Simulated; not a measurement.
BiB2As (ordering on zincblende) by several functionals

All numbers come from an electronic-structure code. Note: simulated data, non-magnetic, for a generated structure that need not be the stable one.

The cell is BiB2As as one 4-atom ordering (R3m) on the zincblende lattice; cell and atoms were relaxed with r2SCAN. It is trigonal, R3m (No. 160); a = 3.636 Å, c = 17.888 Å in the conventional setting, 17.06 Å³ an atom. As has 4 B at 2.04–2.20 Å; Bi has 4 B at 2.28–2.39 Å; B has 3 As at 2.20 Å and 1 Bi at 2.39 Å; B has 1 As at 2.04 Å and 3 Bi at 2.28 Å.

```yaml
crystal:
  lattice:
    - [1.81775, 1.04948, 5.96274]
    - [-1.81775, 1.04948, 5.96274]
    - [0.00000, -2.09896, 5.96274]
  atoms:
    - { symbol: As, position: [0.00191, 0.00191, 0.00191] }
    - { symbol: Bi, position: [0.49922, 0.49922, 0.49922] }
    - { symbol: B, position: [0.63266, 0.63266, 0.63266] }
    - { symbol: B, position: [0.11620, 0.11620, 0.11620] }
```

Gaps on the r2SCAN cell, each the least over its mesh and the special points:
```tsv
level	k mesh	gap (eV)	kind	edges	least direct gap (eV)	rough cost
PBE+SOC	8×8×8	0.16	indirect	Γ → (0.435, 0.435, -0.148)	0.33	50 core-seconds
r2SCAN	8×8×8	0.45	indirect	Γ → (0.435, 0.435, -0.148)	0.65	22 core-seconds
HSE06	6×6×6	0.84	indirect	Γ → (0.435, 0.435, -0.148)	1.17	7 core-minutes
PBE0	6×6×6	1.49	indirect	Γ → (0.435, 0.435, -0.148)	1.82	7 core-minutes
```
PBE+SOC: smearing of 0.02 eV; the others have fixed occupations.
Wave cutoffs: 420 eV, 500 eV (r2SCAN).
Points off the special ones are mesh points or PBE's searched band edges, reused at the other levels. PBE's own run along the path (0.37 eV) came before the search for the edges and missed one, so it isn't listed.
Costs come from shared machines and give only the order. The runs had 2 threads of Intel(R) Xeon(R) Platinum 8375C CPU @ 2.90GHz (Ice Lake), on a shared host.

The HSE06 gap is indirect, 0.84 eV (Γ to k = (0.435, 0.435, -0.148)), below the direct gap of 1.17 eV at Γ.

All these functionals give a gap of the same kind, indirect.

Only the levels marked +SOC include spin-orbit coupling.

Coordinates of k points refer to the reciprocal vectors of the primitive cell of the runs.

Small gaps with spin-orbit coupling can be splittings of inverted bands, not the fundamental gap; semilocal functionals often invert bands that the real crystal keeps in order.
